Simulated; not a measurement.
Theory: DFT PBE, scalar-relativistic, plane waves, PAW. Settings: cutoff 420 eV, Γ-centred meshes spaced at most about 0.3 Å⁻¹, and about 0.25 Å⁻¹ or finer for metals (2π included), Gaussian smearing. No spin polarisation.

All energies are static (0 K, no zero-point motion).

Compare these two cells of Sn₂SeS₃, each relaxed at this level.

A.

```
Sn Se S
1.0
     3.84543    0.00000    0.00000
     0.00000    3.84543    0.00000
     0.00000    0.00000    9.02703
Sn Se S
2 1 3
Direct
  0.50000 0.00000 0.69068
  0.00000 0.50000 0.30932
  0.50000 0.50000 0.00000
  0.50000 0.00000 0.38381
  0.00000 0.50000 0.61620
  0.00000 0.00000 0.00000
```

B.

```
Sn Se S
1.0
     3.59479    2.07546    3.42625
    -3.59479    2.07546    3.42625
     0.00000   -4.15091    3.42625
Sn Se S
2 1 3
Direct
  0.67263 0.67263 0.67263
  0.32737 0.32737 0.32737
  0.00000 0.00000 0.00000
  0.00000 0.50000 0.00000
  0.50000 0.00000 0.00000
  0.00000 0.00000 0.50000
```

Question: Which would you expect to be lower, and how large is the difference?

Answer: A is lower, by 172 meV/atom. A has space group P-4m2 (No. 115), 22.2 Å³/atom and no gap on its mesh; B has space group R-3m (No. 166), 25.6 Å³/atom and no gap. Counting S or Se atoms around Sn (for each partner element, those within 1.25 times its shortest distance or 1.15 times the sum of covalent radii, where it is the nearest in units of that sum or under 1.3; a plus sign parts groups by distance over the sum of covalent radii), A has Sn 5+2 and B has Sn 3+1+3. Both come from invented guesses. Checks on A: no imaginary mode at Γ (other wave vectors untested).

Weakly bound directions are ill-defined at this level, which has no dispersion term (P-4m2), and this can change margins and order among such cells. The zero gap of P-4m2 may come from the functional, which often closes small gaps. Cells relaxed within their symmetry can be saddle points.
